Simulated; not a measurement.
**A strain series on Mg2Si (antifluorite): xy shear, engineering strain (angle)**

Antifluorite Mg2Si, relaxed with r2SCAN, then strained (xy shear, engineering strain (angle); angles, axes as in the cell below) with the atoms relaxed again within the symmetry that is left. Space group Fm-3m (No. 225), cubic; a = 6.338 Å in the conventional setting, 21.22 Å³ an atom. Around Si lie 8 Mg at 2.74 Å; around Mg lie 4 Si at 2.74 Å. Calculated for a static, non-magnetic cell.

```
CELL_PARAMETERS angstrom
0.00000 3.16896 3.16896
3.16896 0.00000 3.16896
3.16896 3.16896 0.00000
ATOMIC_POSITIONS crystal
Si 0.00000 0.00000 0.00000
Mg 0.25000 0.25000 0.25000
Mg 0.75000 0.75000 0.75000
```

Gaps are the least over each mesh (r2SCAN 8×8×8, HSE06 6×6×6 when unstrained) and the special points, which keep their unstrained names; stress is the change from the unstrained cell, compression positive.

```tsv
strain (%)	gap, r2SCAN (eV)	gap, HSE06 (eV)	edges, HSE06	xy stress, r2SCAN (GPa)	energy rise, r2SCAN (meV/atom)
0.0	0.445	0.562	Γ → X	0.00	0.0
+0.52	0.427	0.545	Γ → X	-0.26	0.1
+1.0	0.404	0.522	Γ → X	-0.50	0.3
+3.0	0.265	0.384	Γ → X	-1.51	3.0
+4.41	0.144	0.263	Γ → X	-2.21	6.5
+4.55	–	0.252	Γ → X	–	–
```

The meshes of the hybrids are coarse, so their gaps aren't converged to the digits shown.

Wall time of the runs with 3 atoms in the input: r2SCAN single point (5 runs), 1.9 to 7.8 s each; HSE06 single point (6 runs), 24 s to 2.1 min each. They ran on 2 to 4 threads of Intel Xeon Platinum 8375C (Ice Lake) or Intel Xeon at 2.5 GHz (Skylake/Cascade Lake), where recorded. Each time covers all that its run computed. Some hosts were shared with other jobs. The program was a development build.
